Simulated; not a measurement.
Property card for C₄N

Method: DFT PBE, scalar-relativistic, plane waves, PAW.

Plane waves to 420 eV, a k mesh through Γ of 12×12×12 on the computed 5-atom cell and Gaussian smearing (0.10 eV); no spin polarisation.

The structure is relaxed at this level of theory with its symmetry kept, and needn't be the ground state of this composition.

```
C N
1.0
    -2.09237    2.09237    2.09237
     2.09237   -2.09237    2.09237
     2.09237    2.09237   -2.09237
C N
4 1
Direct
  0.00000 0.00000 0.50000
  0.00000 0.50000 0.00000
  0.50000 0.00000 0.00000
  0.50000 0.50000 0.50000
  0.00000 0.00000 0.00000
```

**Question.** Formation energy from the elements' standard states (uncorrected)?

**Answer.** +4.154 eV/atom.

**Question.** Kohn–Sham band gap?

**Answer.** none (metal).

**Question.** Density of states at the Fermi level?

**Answer.** 1.4 states/eV per cell.

**Question.** Orbital (Löwdin) character within 0.5 eV of the Fermi level?

**Answer.** C 2p 56 %, C 2s 25 %, N 2p 17 %.

Another cell of C4N relaxed alike, in P6/mmm, lies 3.13 eV/atom lower, so this cell isn't the stable form at this level.

The cell was found from a structure generator's guess, not taken from experiment. Löwdin shares on free-atom orbitals overweight diffuse shells.

Wall-clock times with 5 atoms in the input, where recorded: PBE single point, 20 s; PBE cell relaxation (2 runs), 11 to 76 s each. They ran on one thread of Intel Xeon Platinum 8488C (Sapphire Rapids). The times give a sense of scale, and aren't a controlled comparison. The hosts were shared, so the times are rough. The program was a development build.
